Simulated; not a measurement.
# Ba on Co(0001): change of the work function, part 2 of 4

How does one ordered layer of Ba (bridge site) change the work function of Co(0001), and what dipole does each adsorbate carry?

Plane-wave DFT, PBE, built-in PAW (the session's first sound run).

So far, work function, upper face (eV): step 2 (the clean slab) 4.93.

### 3. The covered slab

System of this step: Ba/Co(0001). The cell holds 17 atoms: 16 Co and 1 Ba. Cell: a = 5.020 Å, b = 5.020 Å, c = 27.382 Å, α = 90.0°, β = 90.0°, γ = 60.0°. Vacuum lies along c.

The clean slab as it ended is repeated in the plane and the adsorbate is set on one face; the cell's size fixes the coverage, and the k-mesh shrinks with it to keep the sampling density about even. Adsorbate and upper layers relax, since the dipole depends on the height.

input.yaml

```yaml
crystal:
  lattice:
    - [5.02, 0.0, 0.0]
    - [2.51, 4.347447527, 0.0]
    - [0.0, 0.0, 27.3818641069]
  atoms:
    - { symbol: Co, position: [0.3333333333, 0.3333333333, 0.3286847077], spin: 1.81 }
    - { symbol: Co, position: [0.0, 0.0, 0.4030262497], spin: 1.75 }
    - { symbol: Co, position: [0.3333333333, 0.3333333333, 0.4777685282], spin: 1.73 }
    - { symbol: Co, position: [0.0, 0.0, 0.5488492015], spin: 1.78 }
    - { symbol: Co, position: [0.3333333333, 0.8333333333, 0.3286847077], spin: 1.81 }
    - { symbol: Co, position: [0.0, 0.5, 0.4030262497], spin: 1.75 }
    - { symbol: Co, position: [0.3333333333, 0.8333333333, 0.4777685282], spin: 1.73 }
    - { symbol: Co, position: [0.0, 0.5, 0.5488492015], spin: 1.78 }
    - { symbol: Co, position: [0.8333333333, 0.3333333333, 0.3286847077], spin: 1.81 }
    - { symbol: Co, position: [0.5, 0.0, 0.4030262497], spin: 1.75 }
    - { symbol: Co, position: [0.8333333333, 0.3333333333, 0.4777685282], spin: 1.73 }
    - { symbol: Co, position: [0.5, 0.0, 0.5488492015], spin: 1.78 }
    - { symbol: Co, position: [0.8333333333, 0.8333333333, 0.3286847077], spin: 1.81 }
    - { symbol: Co, position: [0.5, 0.5, 0.4030262497], spin: 1.75 }
    - { symbol: Co, position: [0.8333333333, 0.8333333333, 0.4777685282], spin: 1.73 }
    - { symbol: Co, position: [0.5, 0.5, 0.5488492015], spin: 1.78 }
    - { symbol: Ba, position: [0.25, 0.0, 0.6713152923] }
magnetization:
  spin_polarized: true
kpoints:
  mp_grid: { grid: [7, 7, 1] }
hamiltonian:
  xc: pbe
scf:
  occupations: { method: fermi_dirac, width: 0.1 }
  convergence: { dr2_threshold: 1.0e-08 }
efield:
  axis: 3
  dipole_correction: true
  ramp_position: 0.97
  ramp_width: 0.06
relax:
  f_tol: 0.02
  max_steps: 60
  constraints: [{ sites: [0, 1, 4, 5, 8, 9, 12, 13] }]
output:
  bader: true
  dos: { projected: true, e_range: [-8, 4] }
  write_potential: true
  write_density: true
  volumetric_format: npy
  elf: true
```

Command:

```console
$ dft run input.yaml --threads 4 --pin off --max-ram 12288MiB --backend cpu --events-out ev --progress --plain --runs-dir out
```

Numbers of over 12 decimals in the logs are rounded to 6 here.

The program printed:

```text
[...]
Crystal: 17 atoms, lattice volume = 597.587 Å³
Basis set: ecut = 420 eV, 11773 PW (Γ), exchange–correlation on 72×72×384 points (8 copies of the dense FFT grid, shifted against one another)
Bands: 187, of which v1, the nominal top of the filled ones, is band 141 counted from 1 (140 counted from 0)
Symmetry: 2 space group operations
k-points: 16 of 49 (time reversal used)
[...]
Starting moments: Σ|m| = 28.28 μB on 16 of 17 sites
[...]
SCF iter   1: F=—  HF=-87958.192422 eV  |F-HF|=—  |Δ(HF+E_count)|=         —  Δρ=4.01e-2 (↑9.63e-3 ↓4.01e-2)  dr2=5.81e1  dr2_m=2.07e0  M=27.441 μB ∫|m|=28.481 μB  β_m=1.00  ethr=3.10e-3  p=0.000 e·Å  D=6.24e-6 V/Å  ΔV_dip=-0.00 eV  dr2_dipole=1.20e1  V_vac-E_F(+/−)=7.22/7.22 eV  ⟨swp⟩=10.5  Hψ=32062  notcnv=0  defer=491
[...]
SCF iter  22: F=-87963.200663 eV  HF=-87963.200663 eV  |F-HF|=1.98e-9  |Δ(HF+E_count)|=   1.64e-8  Δρ=4.70e-7 (↑2.03e-7 ↓4.70e-7)  dr2=2.98e-9  dr2_m=2.16e-10  M=26.639 μB ∫|m|=29.716 μB  ethr=2.51e-12  p=0.269 e·Å  D=8.16e-2 V/Å  ΔV_dip=-2.23 eV  dr2_dipole=3.24e-10  V_vac-E_F(+/−)=2.74/4.98 eV  ⟨swp⟩=15.7  Hψ=51593  notcnv=0
SCF 1 converged in 22 iterations: F = -87963.200663 eV  dr2 = 2.98e-9
[...]
relax step   1: F+E_penalty+E_count = -87963.20066285 eV  Δ(F+E_penalty+E_count) = +0.000e0 eV  max|allowed force component| = 1.012e0 eV/Å  Δτ_max = 0.0000 Å  (22 SCF iters, accepted)
[...]
SCF iter  15: F=-87963.368926 eV  HF=-87963.368926 eV  |F-HF|=6.18e-9  |Δ(HF+E_count)|=   5.30e-9  Δρ=8.18e-7 (↑2.84e-7 ↓8.18e-7)  dr2=7.87e-9  dr2_m=6.39e-10  M=26.585 μB ∫|m|=29.665 μB  ethr=1.00e-12  p=0.272 e·Å  D=8.24e-2 V/Å  ΔV_dip=-2.26 eV  dr2_dipole=2.93e-14  V_vac-E_F(+/−)=2.72/4.98 eV  ⟨swp⟩=11.8  Hψ=44299  notcnv=0
SCF 2 converged in 15 iterations: F = -87963.368926 eV  dr2 = 7.87e-9
relax step   2: F+E_penalty+E_count = -87963.36892589 eV  Δ(F+E_penalty+E_count) = -1.683e-1 eV  max|allowed force component| = 9.706e-1 eV/Å  Δτ_max = 0.1653 Å  (15 SCF iters, accepted)
SCF iter   1: F=—  HF=-87963.593634 eV  |F-HF|=—  |Δ(HF+E_count)|=         —  Δρ=3.42e-3 (↑1.95e-3 ↓3.42e-3)  dr2=3.10e-1  dr2_m=2.97e-2  M=26.533 μB ∫|m|=29.641 μB  β_m=1.00  ethr=4.15e-4  p=0.272 e·Å  D=8.24e-2 V/Å  ΔV_dip=-2.26 eV  dr2_dipole=1.79e-4  V_vac-E_F(+/−)=2.74/4.99 eV  ⟨swp⟩=6.6  Hψ=17390  notcnv=0  defer=449
[...]
SCF iter  19: F=-87963.568665 eV  HF=-87963.568665 eV  |F-HF|=1.67e-9  |Δ(HF+E_count)|=   5.01e-9  Δρ=4.58e-7 (↑2.03e-7 ↓4.58e-7)  dr2=2.10e-9  dr2_m=1.72e-10  M=26.602 μB ∫|m|=29.637 μB  ethr=1.71e-12  p=0.282 e·Å  D=8.53e-2 V/Å  ΔV_dip=-2.34 eV  dr2_dipole=4.64e-11  V_vac-E_F(+/−)=2.65/4.98 eV  ⟨swp⟩=12.2  Hψ=43609  notcnv=0
SCF 3 converged in 19 iterations: F = -87963.568665 eV  dr2 = 2.10e-9
relax step   3: F+E_penalty+E_count = -87963.56866482 eV  Δ(F+E_penalty+E_count) = -1.997e-1 eV  max|allowed force component| = 7.997e-1 eV/Å  Δτ_max = 0.1950 Å  (19 SCF iters, accepted)
[...]
relax step   4: F+E_penalty+E_count = -87963.70357424 eV  Δ(F+E_penalty+E_count) = -1.349e-1 eV  max|allowed force component| = 4.946e-1 eV/Å  Δτ_max = 0.1950 Å  (19 SCF iters, accepted)
[...]
relax step   5: F+E_penalty+E_count = -87963.76045290 eV  Δ(F+E_penalty+E_count) = -5.688e-2 eV  max|allowed force component| = 1.325e-1 eV/Å  Δτ_max = 0.2000 Å  (16 SCF iters, accepted)
[...]
relax step   6: F+E_penalty+E_count = -87963.76487326 eV  Δ(F+E_penalty+E_count) = -4.420e-3 eV  max|allowed force component| = 2.328e-2 eV/Å  Δτ_max = 0.0260 Å  (13 SCF iters, accepted)
SCF iter   1: F=—  HF=-87963.764925 eV  |F-HF|=—  |Δ(HF+E_count)|=         —  Δρ=2.92e-4 (↑1.85e-4 ↓2.92e-4)  dr2=2.67e-4  dr2_m=2.59e-4  M=26.345 μB ∫|m|=29.346 μB  β_m=1.00  ethr=6.51e-6  p=0.316 e·Å  D=9.58e-2 V/Å  ΔV_dip=-2.62 eV  dr2_dipole=6.76e-7  V_vac-E_F(+/−)=2.36/4.99 eV  ⟨swp⟩=2.2  Hψ=10432  notcnv=0  defer=523
[...]
SCF iter  11: F=-87963.765138 eV  HF=-87963.765138 eV  |F-HF|=2.40e-9  |Δ(HF+E_count)|=  9.17e-10  Δρ=4.58e-7 (↑1.56e-7 ↓4.58e-7)  dr2=3.02e-9  dr2_m=2.06e-10  M=26.342 μB ∫|m|=29.343 μB  ethr=1.97e-12  p=0.316 e·Å  D=9.58e-2 V/Å  ΔV_dip=-2.62 eV  dr2_dipole=3.54e-10  V_vac-E_F(+/−)=2.36/4.99 eV  ⟨swp⟩=11.6  Hψ=40567  notcnv=0
SCF 7 converged in 11 iterations: F = -87963.765138 eV  dr2 = 3.02e-9
relax step   7: F+E_penalty+E_count = -87963.76513804 eV  Δ(F+E_penalty+E_count) = -2.648e-4 eV  max|allowed force component| = 2.843e-3 eV/Å  Δτ_max = 0.0129 Å  (11 SCF iters, accepted)
NSCF: frozen V_eff on 16 k-points
[...]
SCF converged after 11 iterations
Magnetization: 26.3418 μB (154.1709 up, 127.8291 down)
Absolute magnetization: 29.3519 μB (∫|ρ↑−ρ↓|, with the PAW one-centre terms)
[...]
Per-site moments (μB) at R_I (Å): [(1.809263, 1.030734), (1.739600, 1.028880), (1.713919, 0.993262), (1.561854, 0.991587), (1.802671, 1.030734), (1.738982, 1.025204), (1.699366, 0.997937), (1.717729, 1.015051), (1.809263, 1.030734), (1.739600, 1.028880), (1.713919, 0.993262), (1.561854, 0.991587), (1.811030, 1.030734), (1.732418, 1.030734), (1.730988, 0.991587), (1.719077, 1.017261), (-0.037440, 1.199151)]
Free energy (F): -87963.765138 eV
[...]
Internal energy: -87963.156424 eV  (E = F + TS)
E sigma→0 (E₀):  -87963.460781 eV
Entropy (-TS):   -0.608714 eV (-35.807 meV/atom)
Fermi energy:    3.921141 eV
Dipole field:    D = 0.095828 V/Å  (p = 0.316470 e·Å, saw-weighted, corrected)
Work function:   Φ+ = 2.3636 eV   Φ− = 4.9875 eV
[...]
--- Forces (eV/Å), atoms counted from 1 ---
  atom   1  Co     0.00068696     0.00033043     0.48389295
  atom   2  Co     0.01656561     0.03062320    -0.47564147
  atom   3  Co    -0.00186663     0.00192816    -0.00106305
  atom   4  Co     0.00104397    -0.00254251     0.00284271
  atom   5  Co     0.00000000    -0.00068272     0.48740255
  atom   6  Co     0.00000000    -0.03980462    -0.50947331
  atom   7  Co     0.00000000    -0.00046319     0.00000135
  atom   8  Co     0.00000000     0.00221135    -0.00186107
  atom   9  Co    -0.00068696     0.00033043     0.48389295
  atom  10  Co    -0.01656561     0.03062320    -0.47564147
  atom  11  Co     0.00186663     0.00192816    -0.00106305
  atom  12  Co    -0.00104397    -0.00254251     0.00284271
  atom  13  Co     0.00000000     0.00049864     0.48450246
  atom  14  Co     0.00000000    -0.02055450    -0.47777991
  atom  15  Co     0.00000000    -0.00010227     0.00031434
  atom  16  Co     0.00000000    -0.00001573    -0.00192878
  atom  17  Ba     0.00000000    -0.00176613    -0.00128262
  max |Σ_I F_I| component: 4.27e-5 eV/Å
--- Band table (eV; the first three rows and the last of 32) ---
  k-point 0 ↑: bands = [... 137 lower, 2.9925, 3.0175, 3.0266, 3.1533, 3.1553, 3.1681, 3.2207, 3.2230, ... 42 higher]
  k-point 1 ↑: bands = [... 137 lower, 2.9571, 2.9742, 2.9888, 3.0117, 3.0438, 3.0504, 3.0729, 3.1562, ... 42 higher]
  k-point 2 ↑: bands = [... 137 lower, 2.8064, 2.8139, 2.8380, 2.8651, 2.8776, 2.8889, 2.9073, 2.9449, ... 42 higher]
  k-point 15 ↓: bands = [... 137 lower, 4.5465, 4.5505, 4.5676, 4.6511, 4.6684, 4.6902, 4.7482, 4.7675, ... 42 higher]
--- Relaxed structure (7 steps of the walk, 7 accepted, 0 SCFs on fresh bases) ---
  F+E_penalty+E_count = -87963.76513804 eV   max|allowed force component| = 2.843e-3 eV/Å
  atoms:
    - { symbol: Co, position: [0.333333, 0.3333333333, 0.3286847077] }
    - { symbol: Co, position: [0.0, 0.0, 0.4030262497] }
    - { symbol: Co, position: [0.331692, 0.335995, 0.477693] }
    - { symbol: Co, position: [-0.00576127, 9.04625684363357e-5, 0.547604] }
    - { symbol: Co, position: [0.333333, 0.833333, 0.3286847077] }
    - { symbol: Co, position: [0.0, 0.5, 0.4030262497] }
    - { symbol: Co, position: [0.334201, 0.831598, 0.477658] }
    - { symbol: Co, position: [-0.00261123, 0.505222, 0.550523] }
    - { symbol: Co, position: [0.83333333335, 0.3333333333, 0.3286847077] }
    - { symbol: Co, position: [0.5, 0.0, 0.4030262497] }
    - { symbol: Co, position: [0.832313, 0.335995, 0.477693] }
    - { symbol: Co, position: [0.505671, 9.04625684363357e-5, 0.547604] }
    - { symbol: Co, position: [0.833333, 0.833333, 0.3286847077] }
    - { symbol: Co, position: [0.5, 0.5, 0.4030262497] }
    - { symbol: Co, position: [0.834507, 0.830986, 0.477032] }
    - { symbol: Co, position: [0.502068, 0.495864, 0.550913] }
    - { symbol: Ba, position: [0.246216, 0.00756714, 0.642852] }
--- Bader charges: 17 sites ---
  site symbol  charge [e]  shift [e]    m [muB]
     0     Co     -0.0204     0.0002     1.7362
     1     Co      0.0190     0.0002     1.6636
     2     Co      0.0246     0.0002     1.6429
     3     Co     -0.2309     0.0003     1.4811
     4     Co     -0.0197     0.0002     1.7286
     5     Co      0.0173     0.0002     1.6629
     6     Co      0.0136     0.0002     1.6286
     7     Co     -0.2001     0.0001     1.6384
     8     Co     -0.0204     0.0002     1.7362
     9     Co      0.0190     0.0002     1.6636
    10     Co      0.0245     0.0002     1.6429
    11     Co     -0.2309     0.0003     1.4811
    12     Co     -0.0205     0.0002     1.7385
    13     Co      0.0177     0.0002     1.6576
    14     Co      0.0192     0.0003     1.6607
    15     Co     -0.2031     0.0002     1.6401
    16     Ba      0.7911     0.0000    -0.0611
  estimated error of the sums over rays = 4.2e-4 e
```

It took 32 min on 4 threads of Arm Neoverse V1, shared host; peak memory 4.5 GiB.

Step by step:

```tsv
step	energy less that of the first step (eV)	largest force component (eV/Å)
1	0.0000	1.0121
2	-0.1683	0.9706
3	-0.3680	0.7997
4	-0.5029	0.4946
5	-0.5598	0.1325
6	-0.5642	0.0233
7	-0.5645	0.0028
```

The run keeps the 2 symmetry operations that it works with, so distortions that break them were not tested.

The atoms that moved most (Å):

```tsv
atom	dx	dy	dz	length
Ba17	0.000	0.033	-0.779	0.780
Co16	0.000	-0.018	0.057	0.059
Co8	0.000	0.023	0.046	0.051
Co12	0.029	0.000	-0.034	0.045
Co4	-0.029	0.000	-0.034	0.045
Co15	0.000	-0.010	-0.020	0.023
Co11	0.002	0.012	-0.002	0.012
Co3	-0.002	0.012	-0.002	0.012
```

Numbers from this step:

```
energy at zero smearing        : -87963.4608 eV
total moment                   : 26.34 μB
work function, upper face      : 2.364 eV
work function, lower face      : 4.988 eV
dipole along the normal        : 0.3165 e·Å
step between the vacuum levels : -2.624 eV
```

Running mean over 2.03561 Å of the planar mean; the ramp of the sawtooth is left out. The electron's electrostatic potential energy less the Fermi level by z:

z (Å), electron's electrostatic potential energy less the Fermi level (eV) and a bar from the least value:
```
      3.5        5.0 ##############################
      4.0        5.0 ##############################
      4.5        5.0 ##############################
      5.0        5.0 ##############################
      5.5        5.0 ##############################
      6.0        4.9 ##############################
      6.5        4.8 ##############################
      7.0        4.2 #############################
      7.5        1.9 ########################
      8.0       -3.5 ###############
      8.5       -8.6 #####
      9.0      -10.3 ##
      9.5      -10.5 ##
     10.0      -10.5 ##
     10.5      -10.5 #
     11.0      -10.6 #
     11.5      -10.5 ##
     12.0      -10.5 ##
     12.5      -10.5 #
     13.0      -10.6 #
     13.5      -11.0 #
     14.0      -11.4 
     14.5      -11.0 #
     15.0      -10.5 ##
     15.5       -9.2 ####
     16.0       -5.7 ##########
     16.5       -2.6 ################
     17.0       -2.8 ################
     17.5       -3.9 ##############
     18.0       -3.9 ##############
     18.5       -2.4 ################
     19.0       -0.5 ####################
     19.5        1.0 #######################
     20.0        1.7 ########################
     20.5        2.0 #########################
     21.0        2.2 #########################
     21.5        2.3 #########################
     22.0        2.3 #########################
     22.5        2.3 #########################
     23.0        2.4 #########################
     23.5        2.4 #########################
     24.0        2.4 #########################
```

The density of states has structure finer than the step of the table below, so its rows give means over 0.25 eV, whole bins alone (the curve runs from -8 to 1.98 eV). Peaks (eV: height): total -2.980: 43.8, -2.350: 46.3, -2.080: 56.2, -1.590: 60.9, -1.260: 47.0, -1.050: 58.3, -0.780: 70.1; up -2.560: 32.5, -2.440: 37.7, -2.080: 41.8, -1.590: 33.6, -1.050: 38.8, -0.870: 35.9, -0.780: 41.1; down -0.900: 34.8, -0.810: 36.1, -0.360: 35.5, -0.030: 37.4, 0.120: 33.9, 0.930: 31.7, 1.020: 41.3.

The density of states by energy, zero at the Fermi level; means over each step; values in states/eV a cell:

```tsv
energy (eV)	total	up	down
-7.75	0.881	0.446	0.435
-7.50	0.954	0.484	0.470
-7.25	1.08	0.569	0.514
-7.00	2.13	1.09	1.04
-6.75	2.01	1.03	0.974
-6.50	1.88	0.973	0.902
-6.25	2.91	1.62	1.29
-6.00	1.42	0.562	0.855
-5.75	2.74	2.08	0.668
-5.50	4.75	2.54	2.21
-5.25	3.58	1.76	1.82
-5.00	8.71	7.17	1.53
-4.75	9.90	8.37	1.54
-4.50	15.1	11.3	3.80
-4.25	17.9	15.0	2.87
-4.00	15.7	9.73	5.97
-3.75	18.9	14.1	4.89
-3.50	24.5	17.2	7.28
-3.25	18.3	9.40	8.85
-3.00	29.9	20.5	9.50
-2.75	29.5	20.5	9.06
-2.50	39.8	30.5	9.22
-2.25	42.2	23.9	18.3
-2.00	28.7	21.0	7.73
-1.75	24.5	16.0	8.51
-1.50	40.7	22.0	18.7
-1.25	40.8	22.0	18.7
-1.00	51.0	26.3	24.6
-0.75	48.3	23.2	25.2
-0.50	21.5	4.74	16.8
-0.25	19.3	3.59	15.8
0.00	16.7	3.00	13.7
0.25	23.1	4.45	18.6
0.50	20.7	2.92	17.8
0.75	23.8	3.73	20.0
1.00	36.2	4.46	31.7
1.25	19.8	3.50	16.3
1.50	11.3	4.18	7.09
1.75	8.00	2.78	5.22
```

Projected DOS per atom over height of the atomic layer and energy from the Fermi level. Layers: Co4 Co4 Co4 Co4 Ba from below.

Ten even steps from '_' (0.00 states/eV) to '@' (3.25 states/eV), each cell a mean:
```
__________
::----::__
==++++==..
==::::==..
::::::--..
========__
@@@@@@@@__
%%**++%%..
++====++..
%%##**%%__
**++++**__
--====--__
--====--__
::----::__
..::--..__
__......__
__________
__________
__________
__________
__________
__________
```
Columns: height of the atomic layer (Å) from 9 to 17.6 (not evenly spaced); rows upwards: energy from the Fermi level (eV) from -7.96 to 1.95.

Projected DOS per atom, spin up over height of the atomic layer and energy from the Fermi level. Layers: Co4 Co4 Co4 Co4 Ba from below.

Values in states/eV, 22 rows by 5 columns, each cell a mean:
```
0.06 0.05 0.05 0.06 0.04
0.18 0.15 0.12 0.15 0.04
0.08 0.12 0.16 0.12 0.13
0.17 0.12 0.12 0.20 0.31
0.14 0.17 0.19 0.18 0.36
0.34 0.36 0.46 0.49 0.20
1.36 1.86 1.85 1.43 0.12
1.67 1.20 1.07 1.41 0.10
1.38 0.98 0.90 1.21 0.21
2.00 1.34 1.38 1.91 0.08
1.63 1.32 1.26 1.64 0.07
0.74 0.80 0.78 0.74 0.03
0.92 0.96 0.92 0.92 0.01
0.63 0.92 0.91 0.61 0.01
0.39 0.77 0.85 0.49 0.02
0.20 0.41 0.47 0.24 0.01
0.13 0.16 0.17 0.15 0.02
0.04 0.07 0.07 0.04 0.00
0.06 0.09 0.09 0.06 0.01
0.05 0.08 0.08 0.05 0.01
0.02 0.05 0.05 0.02 0.00
0.01 0.04 0.05 0.01 0.00
```
Columns: height of the atomic layer (Å) from 9 to 17.6 (not evenly spaced); rows upwards: energy from the Fermi level (eV) from -7.96 to 1.95.

Projected DOS per atom, spin down over height of the atomic layer and energy from the Fermi level. Layers: Co4 Co4 Co4 Co4 Ba from below.

Ten even steps from '0' (0.00 states/eV) to '9' (1.89 states/eV), each cell a mean:
```
10010
34430
88861
64461
43341
65550
95680
55461
12231
45440
12320
23320
12210
01110
00100
00000
00000
00000
00000
00000
00000
00000
```
Columns: height of the atomic layer (Å) from 9 to 17.6 (not evenly spaced); rows upwards: energy from the Fermi level (eV) from -7.96 to 1.95.

Site moment by atom:

```tsv
atom	site moment (μB)
Co1	1.81
Co2	1.74
Co3	1.71
Co4	1.56
Co5	1.80
Co6	1.74
Co7	1.70
Co8	1.72
Co9	1.81
Co10	1.74
Co11	1.71
Co12	1.56
Co13	1.81
Co14	1.73
Co15	1.73
Co16	1.72
Ba17	-0.04
```

Spin density in the ca plane at fractional y = 0.000, with atoms of Co and Ba within 0.2 Å of it.

Values in e/Å³, 7 rows by 16 columns, each cell a mean:
```
0.0 0.0 0.7 0.5 0.0 0.0 0.8 0.5 0.0 0.0 0.0 0.0 0.0 0.0 0.0 0.0
0.1 0.1 0.0 0.0 0.1 0.1 0.0 0.0 0.0 0.0 0.0 0.0 0.0 0.0 0.0 0.0
0.0 0.0 0.3 0.2 0.0 0.0 0.4 0.2 0.0 0.0 0.0 0.0 0.0 0.0 0.0 0.0
0.0 0.0 1.8 1.2 0.0 0.0 1.7 0.9 0.0 0.0 0.0 0.0 0.0 0.0 0.0 0.0
0.0 0.0 0.1 0.1 0.0 0.0 0.1 0.1 0.0 0.0 0.0 0.0 0.0 0.0 0.0 0.0
0.1 0.0 0.0 0.0 0.0 0.0 0.0 0.0 0.0 0.0 0.0 0.0 0.0 0.0 0.0 0.0
0.0 0.0 1.4 1.0 0.0 0.0 1.3 0.7 0.0 0.0 0.0 0.0 0.0 0.0 0.0 0.0
```
Columns run along c (16.0 Å, from fractional 0.30 to 0.89 of the cell), rows up along a (5.0 Å). Atoms in or near the plane, at fractional coordinates: Co at (0.40, 0.00), Co at (0.55, 0.99), Co at (0.40, 0.50), Co at (0.55, 0.51), Ba at (0.64, 0.25).

ELF in the ca plane at fractional y = 0.000, with atoms of Co and Ba within 0.2 Å of it. It is the smooth field of the valence electrons, not physical close to the nuclei.

Ten even steps from '0' (0.00) to '9' (0.94), each cell a mean:
```
33333138841332232498411111211001111100000000
21112212322211122233212210000012221100000000
12211222223112112222233321101122322100000000
12211222223112112222233321101122322100000000
21112212322211122233212210000012221100000000
33333138841332232498411111211001111100000000
44333149961333332599521147774210111100000000
32223225631322222255211489998520011100000000
11112211112211112211222784379731011100000000
12211222233112212323323760049741011100000000
11112211112211112211222784279731011100000000
32223225631322222255211489998520011100000000
44333149961333332599521147774210111100000000
```
Columns run along c (16.0 Å, from fractional 0.30 to 0.89 of the cell), rows up along a (5.0 Å). Atoms in or near the plane, at fractional coordinates: Co at (0.40, 0.00), Co at (0.55, 0.99), Co at (0.40, 0.50), Co at (0.55, 0.51), Ba at (0.64, 0.25).

(Continued in part 3 of 4.)

[Logs are printed without paths, hosts, clocks, repeated set-up lines and the standing remarks that a program may print on its own settings, such as how far it seeks lower states.]

[Hosts, paths, dates, database ids (printed as entryN), source tags and the programs' standing remarks are cut or masked in the printed files.]

[Maps of the electrostatic potential energy from the program leave out the sawtooth potential of an applied field or a dipole correction, so their vacuum need not be flat; planar profiles and work functions include it.]
